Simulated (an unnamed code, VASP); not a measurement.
## CuO in VASP and in the unnamed code

Contents of INCAR:

```
  PREC = Accurate
  ENCUT = 520
  EDIFF = 1E-6
  ISMEAR = -1
  SIGMA = 0.05
  LREAL = F
  LASPH = T
  NELM = 100
  ALGO = Normal
  ISIF = 2
  LWAVE = F
  LCHARG = F
  GGA = PE
  NBANDS = 16
```

KPOINTS

```
regular mesh
0
Gamma
  10 10 10
```

File POSCAR:

```
CuO
1.0
    0.0000000000      2.3272527300      2.3272527300
    2.3272527300      0.0000000000      2.3272527300
    2.3272527300      2.3272527300      0.0000000000
Cu O
1 1
Direct
    0.0000000000      0.0000000000      0.0000000000
    0.2500000000      0.2500000000      0.2500000000
```

The input input.yaml:

```yaml
crystal:
  lattice:
    - [0.0, 2.32725273, 2.32725273]
    - [2.32725273, 0.0, 2.32725273]
    - [2.32725273, 2.32725273, 0.0]
  atoms:
    - { symbol: Cu, position: [0.0, 0.0, 0.0] }
    - { symbol: O, position: [0.25, 0.25, 0.25] }
hamiltonian:
  xc: pbe
  pseudopotentials: { kind: paw }
kpoints:
  mp_grid: { grid: [10, 10, 10] }
scf:
  occupations: { method: fermi_dirac, width: 0.05 }
output:
  forces: true
  stress: true
  eigenvalues: true
  write_density: true
  write_potential: true
  elf: true
  volumetric_format: npy
```

Measurements of this composition are mostly on another form, of space group No. 15.

Alike in both runs: task single point; functional PBE; k mesh 10 × 10 × 10; occupations fermi-dirac, width 0.05 eV; no spin polarisation.

|  | VASP | unnamed code |
| --- | --- | --- |
| version | VASP 6.6.1 | unnamed code |
| potentials or method | VASP PAW PBE potentials, release 64 (Cu, O) | unnamed-code PAW |
| plane-wave cutoff (eV) | 520 | 420 |
| valence electrons in the cell | 17 | 25 |

|  | VASP | unnamed code | unnamed code less VASP |
| --- | --- | --- | --- |
| gap on the k mesh at the Fermi level (eV) | none | none | - |
| pressure (GPa) | -9.0 | -9.6 | -0.60 |

A gap of «none» marks a metal or a gap that the smearing closes. The two sets of potentials don't hold the same shells in valence.

Caveats: an odd number of electrons without spin polarisation forces a metal; a magnetic or distorted state may lie lower; the run has no spin polarisation; semilocal functionals often make such compounds metallic where correlation or magnetic order opens a gap, which also shifts bond lengths; the pressure holds a Pulay correction of +0.6 GPa for the finite cutoff (unnamed code).

Run times:

- unnamed code: 3.1 s of wall time on 2 threads of an AMD EPYC (Zen 3), started by `dft run input.yaml --threads 2 --pin off --max-ram 5632MiB --backend cpu --events-out ev --progress --plain --runs-dir out`.

Each run was timed once on a host shared with other jobs, which can slow it. A run may also have computed things that aren't shown. The unnamed code was a development build.
